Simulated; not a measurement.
# YAs: a single-point run

Wanted: a converged single-point run for YAs, and a check of what comes out. The structure is shown as the input types it.

Computed with an electronic-structure code (density functional or hybrid calculation with the settings of its input, plane waves (as first typed), unless a step's input says otherwise).

5 further runs of the same task are left out: 5 that didn't finish.

### Step 1. The starting structure

The structure is cubic, space group Fm-3m (No. 225). Conventional cell: a = 5.826 Å, b = 5.826 Å, c = 5.826 Å, α = 90.00°, β = 90.00°, γ = 90.00°. Y (site symmetry m-3m) is surrounded by 6 As at 2.91 Å. Around As (site symmetry m-3m) lie 6 Y at 2.91 Å.

As a file:

```cif
data_structure
_symmetry_space_group_name_H-M 'Fm-3m'
_symmetry_Int_Tables_number 225
_cell_length_a 5.8256
_cell_length_b 5.8256
_cell_length_c 5.8256
_cell_angle_alpha 90.000
_cell_angle_beta 90.000
_cell_angle_gamma 90.000
_cell_volume 197.71
loop_
_atom_site_label
_atom_site_type_symbol
_atom_site_symmetry_multiplicity
_atom_site_Wyckoff_symbol
_atom_site_fract_x
_atom_site_fract_y
_atom_site_fract_z
_atom_site_occupancy
Y1 Y 4 a 0.00000 0.00000 0.00000 1
As1 As 4 b 0.50000 0.00000 0.00000 1
```

### Step 2. The run

input.yaml reads:

```yaml
crystal:
  lattice:
    - [0.0, 2.9128000805, 2.9128000805]
    - [2.9128000805, 0.0, 2.9128000805]
    - [2.9128000805, 2.9128000805, 0.0]
  atoms:
    - { symbol: "Y", position: [0.0, 0.0, 0.0] }
    - { symbol: As, position: [0.5, 0.5, 0.5] }
kpoints:
  mp_grid: { grid: [6, 6, 6] }
hamiltonian:
  xc: r2scan
scf:
  occupations: { method: fermi_dirac, width: 0.02 }
  n_extra_bands: 4
  convergence: { dr2_threshold: 1.0e-20 }
  max_iter: 70
output:
  forces: true
  stress: true
  eigenvalues: true
```

The run is started by

```
$ dft run input.yaml --threads 4 --pin off --max-ram 3686MiB --backend cpu --events-out ev --progress --plain --runs-dir out
```

**Question.** How will this run end, and is anything wrong with its input?

The run converged and reported no error. That alone doesn't make the input a sound one.

Look at the input: scf.convergence.dr2_threshold is 1.0e-20. What could go wrong: threshold needlessly tight. Once met, so tight a threshold does no harm; it costs cycles.

To check: delete scf.convergence.dr2_threshold (the default then holds).

Time and hardware: of two timed runs behind this (inputs of 2 atoms), the shorter needed 2.3 s of wall time and the longer 2.9 s, on 4 threads (processor not recorded). For example: r2SCAN single point, 2.3 s. The program was a development build.
